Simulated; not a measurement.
Structure: In₄P₃N as one 8-atom ordering (I-42m) on the zincblende lattice, at its r2SCAN minimum. Space group I-42m (No. 121), tetragonal; a = 5.690 Å, c = 11.264 Å in the conventional setting, 22.79 Å³ an atom. N has 4 In at 2.21 Å; In has 1 N at 2.21 Å and 3 P at 2.53–2.58 Å; P has 4 In at 2.53 Å; P has 4 In at 2.58 Å.

```
N In P
1.0
    -2.84502    2.84502    5.63225
     2.84502   -2.84502    5.63225
     2.84502    2.84502   -5.63225
N In P
1 4 3
Cartesian
  0.0000 0.0000 0.0000
  1.5809 1.5809 4.3384
  -1.5809 1.5809 6.9261
  1.2641 1.2641 -1.2939
  1.5809 -1.5809 6.9261
  2.8450 0.0000 2.8161
  0.0000 0.0000 5.6322
  0.0000 2.8450 2.8161
```

The questions ask for values computed with an electronic-structure code on this geometry. These are computed values for a non-magnetic cell that may be hypothetical; none is a measurement.

Given (6×6×6 mesh): With PBE the valence top lies at N–Γ (0.90 of the way from N) and the conduction bottom at Γ, 0.02 eV higher; the smallest vertical gap, at Γ, is 0.03 eV. (With 0.02 eV of smearing so small a gap leaves both edges partly filled, and it could close between the points sampled.) Least and direct gap differ so little that the kind isn't settled.

**Question.** Estimate the gap with PBE+SOC on 6×6×6.

**Answer.** PBE+SOC gives an indirect gap of 0.01 eV, from N–Γ (0.90 of the way from N) to Γ; the least direct gap is 0.03 eV at Γ. (This is within a few times the smearing of 0.02 eV, so the filling near the edges can be smeared.) Least and direct gap differ so little that the kind isn't settled. The gap differs by -0.01 eV from PBE's.

**Question.** What does r2SCAN give for the gap (6×6×6 mesh)?

**Answer.** r2SCAN gives a direct gap of 0.31 eV at Γ. The gap differs by +0.29 eV from PBE's.

**Question.** What does HSE06 give for the gap (4×4×4 mesh)?

**Answer.** With HSE06 the gap is 0.68 eV and direct, at Γ. The gap differs by +0.66 eV from PBE's.

**Question.** Roughly how does the cost of the HSE06 run (4×4×4) compare with r2SCAN's (6×6×6)?

**Answer.** About 9 times as much (14 core-minutes against 100 core-seconds, on 4 threads of Arm Neoverse V1, with other jobs on the host).

Only the levels marked +SOC include spin-orbit coupling.

Small gaps with spin-orbit coupling can be splittings of inverted bands, not the fundamental gap; semilocal functionals often invert bands that the real crystal keeps in order.

Gaps under 0.1 eV (PBE, PBE+SOC) can't be told from a closed one: the bands may be in normal order or already inverted, which a gap's size doesn't show.
